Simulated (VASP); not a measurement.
# Si: convergence, mode Grüneisen parameters at the zone centre

Si, Fd-3m (no. 227), 2 atoms in the cell. PBEsol, mode Grueneisen parameters; PAW potentials Si (PBE set). VASP 6.6.1.

Wanted: mode Grüneisen parameters within 0.05.

Geometry: relaxed with this functional.

The series start from Plane-wave cutoff (eV): 320; k mesh: 6x6x6; SCF threshold (eV): 1e-7; Precision mode: Accurate. Each series keeps the choices made before it, and each single choice may use up half of a tolerance. Times cover all steps of a run.

## Plane-wave cutoff (eV)

| Plane-wave cutoff (eV) | Mode Grüneisen parameters, largest deviation | Time (s) |
|---|---|---|
| 240 | 0.006 | 15 |
| 280 | 0.013 | 22 |
| 320 | 0.002 | 20 |
| 370 | 0.002 | 24 |
| 440 (reference) | 0.000 | 37 |

## k mesh

| k mesh | Mode Grüneisen parameters, largest deviation | Time (s) |
|---|---|---|
| 4x4x4 | 0.010 | 9.8 |
| 6x6x6 | 0.008 | 15 |
| 8x8x8 | 0.001 | 22 |
| 10x10x10 (reference) | 0.000 | 34 |

## SCF threshold (eV)

| SCF threshold (eV) | Mode Grüneisen parameters, largest deviation | Time (s) |
|---|---|---|
| 1e-6 | 0.007 | 13 |
| 1e-7 | 0.000 | 9.8 |
| 1e-8 (reference) | 0.000 | 16 |

## Precision mode

| Precision mode | Mode Grüneisen parameters, largest deviation | Time (s) |
|---|---|---|
| Accurate | 0.000 | 13 |
| Normal | 0.002 | 14 |
| Single | 0.009 | 14 |

## Question

The rows run from the loosest to the tightest (no order: precision mode). For each series: choose the loosest value from which every tighter one stays within half of the tolerance; where there is no order, keep the first row unless others stay within half of the tolerance and take at least 30 % less time, and then take the fastest.

## Answer

- Plane-wave cutoff (eV): 240
- k mesh: 4x4x4
- SCF threshold (eV): 1e-6
- Precision mode: Accurate

- SCF threshold (eV): the chosen value ran slower here than the next tighter one.

## All choices together

| Input | Mode Grüneisen parameters, largest deviation | Time (s) |
|---|---|---|
| program defaults, k mesh 4x4x4 (naive) | 0.204 | 4.7 |
| chosen settings | 0.007 | 13 |
| reference settings throughout | 0.000 | 110 |

The tolerance is met.

Values of the reference run: Mode Grüneisen parameters: 0.994, 0.994, 0.994.

## The input

INCAR:
```
SYSTEM = Si
ALGO = Normal ; EDIFF = 1E-6
ENCUT = 240 ; GGA = PS
IBRION = 6 ; ISIF = 2
ISMEAR = 0 ; KPAR = 2
LASPH = .True. ; LCHARG = .False.
LREAL = .False. ; LWAVE = .False.
NELM = 120 ; NFREE = 2
NSW = 1 ; POTIM = 0.015
PREC = Accurate ; SIGMA = 0.02
```

KPOINTS:
```
Automatic mesh
0
Gamma
  4 4 4
  0 0 0
```

POSCAR.step1:
```
Si
 1.0000000000000000
     0.0000000000000000    2.7087123193592566    2.7087123193592566
     2.7087123193592566    0.0000000000000000    2.7087123193592566
     2.7087123193592566    2.7087123193592566    0.0000000000000000
 Si
   2
Direct
  0.4999999999999999  0.5000000000000001  0.5000000000000001
  0.7499999999999998  0.7499999999999998  0.7500000000000003
```

POSCAR.step2:
```
Si
 1.0000000000000000
     0.0000000000000000    2.7178020261389371    2.7178020261389371
     2.7178020261389371    0.0000000000000000    2.7178020261389371
     2.7178020261389371    2.7178020261389371    0.0000000000000000
 Si
   2
Direct
  0.4999999999999999  0.5000000000000000  0.4999999999999999
  0.7500000000000001  0.7500000000000001  0.7499999999999999
```

POSCAR.step3:
```
Si
 1.0000000000000000
     0.0000000000000000    2.7268313350810351    2.7268313350810351
     2.7268313350810351    0.0000000000000000    2.7268313350810351
     2.7268313350810351    2.7268313350810351    0.0000000000000000
 Si
   2
Direct
  0.4999999999999999  0.4999999999999999  0.5000000000000002
  0.7500000000000000  0.7499999999999997  0.7500000000000007
```

Commands (each step's output is kept before the next begins):
```
cat potpaw_PBE.64/Si/POTCAR > POTCAR
cp POSCAR.step1 POSCAR
mpirun -np 2 vasp_std > vasp.out
rm WAVECAR CHG
cp POSCAR.step2 POSCAR
mpirun -np 2 vasp_std > vasp.out
rm WAVECAR CHG
cp POSCAR.step3 POSCAR
mpirun -np 2 vasp_std > vasp.out
```

Limits: the cell was relaxed beforehand at a higher cutoff and on a dense mesh; whether these settings would do for relaxing it wasn't tried.

The chosen input took VASP 6.6.1 13 s on 2 cores (Intel Xeon 6975P-C (Granite Rapids)), a shared host.
